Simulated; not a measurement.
GaAs built on the zincblende prototype, relaxed with r2SCAN: it is cubic, F-43m (No. 216); a = 5.666 Å in the conventional setting, 22.74 Å³ an atom. Ga has 4 As at 2.45 Å; As has 4 Ga at 2.45 Å. It was then strained (epitaxial in the plane normal to [111]), atoms relaxed again within the symmetry left. Unstrained, HSE06 gives 1.364 eV (Γ, 6×6×6 mesh), and the band edges keep their places in every row. The normal direction was relaxed to zero stress. Only one sign of strain is shown, since it lowers the symmetry, and equivalent edge states can then move with another slope on the other side. Stress is positive in compression. No spin polarisation and no zero-point or thermal motion.

Axes as in this cell:
```
Ga As
1.0
     0.00000    2.83309    2.83309
     2.83309    0.00000    2.83309
     2.83309    2.83309    0.00000
Ga As
1 1
Direct
  0.00000 0.00000 0.00000
  0.25000 0.25000 0.25000
```

```tsv
strain (%)	ε	ΔE_g, HSE06 (eV)	Δin-plane stress (σ_xx − σ_xy), r2SCAN (GPa)
-4.18	-0.0418	+0.137	+8.48
-2.0	-0.0200	+0.143	+3.72
-1.5	-0.0150	+0.117	+2.73
-1.0	-0.0100	+0.084	+1.78
```

Question: Fit ΔE_g = a x + b x² to these rows by least squares, with x = ε.

Answer: The normal equations take Σx² = 2.472e-03, Σx³ = -8.541e-05, Σx⁴ = 3.273e-06, ΣxΔE = -1.118e-02 and Σx²ΔE = 3.313e-04, and give a = -10.41 eV, b = -170.4 eV; the largest residual is 0.003 eV.

Question: Fit the change of in-plane stress (σ_xx − σ_xy) in the same way.

Answer: Δin-plane stress (σ_xx − σ_xy) = -170.4 x + (778) x² GPa. The slope, 170 GPa, is the biaxial modulus of the film.

Question: Predict the withheld row at -3.0 % (x = -0.0300).

Answer: ΔE_g ≈ -10.41 × (-0.0300) + (-170.4) × (-0.0300)² = +0.159 eV, and Δin-plane stress (σ_xx − σ_xy) ≈ +5.81 GPa. The runs give +0.164 eV and +5.80 GPa, off by +0.005 eV and -0.01 GPa.

The runs are scalar-relativistic, without spin-orbit coupling.

Wall times with 2 atoms in the input: r2SCAN single point (6 runs), 2.2 to 8 s each on 2 to 4 threads; HSE06 single point (6 runs), 25 s to 2.1 min each on 2 to 4 threads, plus one NVIDIA H100 GPU for 4 of the runs. They ran on 2 to 4 threads of AMD EPYC 7R13 (Zen 3) or Intel Xeon at 2.5 GHz (Skylake/Cascade Lake), where recorded, plus one NVIDIA H100 GPU for 4 of the runs. This isn't a like-for-like benchmark. Some hosts were shared with other jobs. The program was a development build.
